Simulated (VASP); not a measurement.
# GaN: relaxation of the cell

GaN, F-43m (no. 216), 2 atoms in the cell. PBE; PAW potentials Ga, N (PBE set).

## Input

INCAR:
```
ALGO = Normal ; EDIFF = 1E-7
EDIFFG = -0.005 ; ENCUT = 600
IBRION = 2 ; ISIF = 3
ISMEAR = 0 ; LASPH = True
LCHARG = False ; LREAL = False
LWAVE = False ; NELM = 100
NSW = 30 ; PREC = Accurate
SIGMA = 0.02
```

KPOINTS:
```
k-points
0
Gamma
  10 10 10
```

POSCAR:
```
GaN
1.0
    0.0000000000      2.2535006075      2.2535006075
    2.2535006075      0.0000000000      2.2535006075
    2.2535006075      2.2535006075      0.0000000000
Ga N
1 1
Direct
    0.0000000000      0.0000000000      0.0000000000
    0.2500000000      0.2500000000      0.2500000000
```

Commands:
```
cat potpaw_PBE.64/Ga/POTCAR potpaw_PBE.64/N/POTCAR > POTCAR
mpirun -np 1 vasp_std > vasp.out
```

## Result

- Volume (A^3): 24.124
- Pressure left (GPa): 0.06
- Ionic steps: 16
- SCF steps in all: 60

Ionic steps:

| Step | Energy (eV) | Volume (A^3/atom) | Pressure (GPa) | SCF steps |
|---|---|---|---|---|
| 1 | -12.11719 | 11.4439 | 10.91 | 13 |
| 2 | -12.11375 | 12.7842 | -9.20 | 9 |
| 3 | -12.15742 | 12.0715 | -0.08 | 8 |
| 4 | -12.15742 | 12.0587 | 0.10 | 4 |
| 5 | -12.15742 | 12.0588 | 0.11 | 2 |
| 6 | -12.15742 | 12.0592 | 0.10 | 2 |
| 7 | -12.15742 | 12.0592 | 0.10 | 2 |
| 8 | -12.15742 | 12.0592 | 0.10 | 2 |
| 9 | -12.15742 | 12.0592 | 0.10 | 2 |
| 10 | -12.15742 | 12.0592 | 0.10 | 2 |
| 11 | -12.15742 | 12.0593 | 0.10 | 2 |
| 12 | -12.15742 | 12.0593 | 0.10 | 2 |
| 13 | -12.15742 | 12.0595 | 0.10 | 2 |
| 14 | -12.15742 | 12.0599 | 0.09 | 2 |
| 15 | -12.15742 | 12.0606 | 0.08 | 3 |
| 16 | -12.15742 | 12.0620 | 0.06 | 3 |

VASP 6.6.1 took 63 s on 1 core (Intel Xeon Platinum 8259CL @ 2.50GHz (Skylake/Cascade Lake)), a shared host.
